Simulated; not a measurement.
CsH in the h-MgO structure, relaxed with r2SCAN: 4 runs in a plane-wave code, each a construction of maximally localised Wannier functions. Space group P6_3/mmc (No. 194), hexagonal; a = 5.339 Å, c = 6.352 Å in the conventional setting, 39.20 Å³ an atom. Around Cs lie 5 H at 3.08–3.18 Å; around H lie 5 Cs at 3.08–3.18 Å. Spin-unpolarised throughout. Whether this structure exists isn't addressed.

```
Cs H
1.0
     5.33937    0.00000    0.00000
    -2.66968    4.62403    0.00000
     0.00000    0.00000    6.35158
Cs H
2 2
Direct
  0.33333 0.66667 0.25000
  0.66667 0.33333 0.75000
  0.66667 0.33333 0.25000
  0.33333 0.66667 0.75000
```

Windows count from the top of the filled bands; a dash means that no such window was set (without an outer window there is no disentanglement).

| functional | SCF mesh | trial orbitals | functions | mesh | window (eV) | frozen (eV) | Ω total (Å²) | Ω invariant (Å²) | largest spread (Å²) | least projectability | interpolation miss of the model's filled bands (eV, to the nearest computed level) |
| --- | --- | --- | --- | --- | --- | --- | --- | --- | --- | --- | --- |
| PBE | 6×6×4 | H s | 2 | 6×6×4 | – | – | 4.92 | 4.91 | 2.46 | 0.91 | 0.002 |
| PBE | 6×6×4 | H s | 2 | 6×6×2 | – | – | 4.59 | 4.58 | 2.29 | 0.91 | 0.021 |
| r2SCAN | 6×6×4 | H s | 2 | 6×6×4 | – | – | 4.68 | 4.68 | 2.34 | 0.92 | 0.001 |
| HSE06 | 6×6×4 | H s | 2 | 6×6×4 | – | – | 4.69 | 4.68 | 2.34 | 0.93 | – |

For H s with PBE the spread goes 4.59 Å² (6×6×2), 4.92 Å² (6×6×4): finite differences on a coarse mesh understate it.

The runs are scalar-relativistic, without spin-orbit coupling.

Run times: 4 timed runs behind this (inputs of 4 atoms) took 3 s to 5.9 min of wall time each, on 4 threads of Arm Neoverse V1. Launch command: `dft run input.yaml --threads 4 --pin off --max-ram 3686MiB --backend cpu --events-out ev --progress --plain --runs-dir out`. The hosts were shared, so the times are rough. The program was a development build.
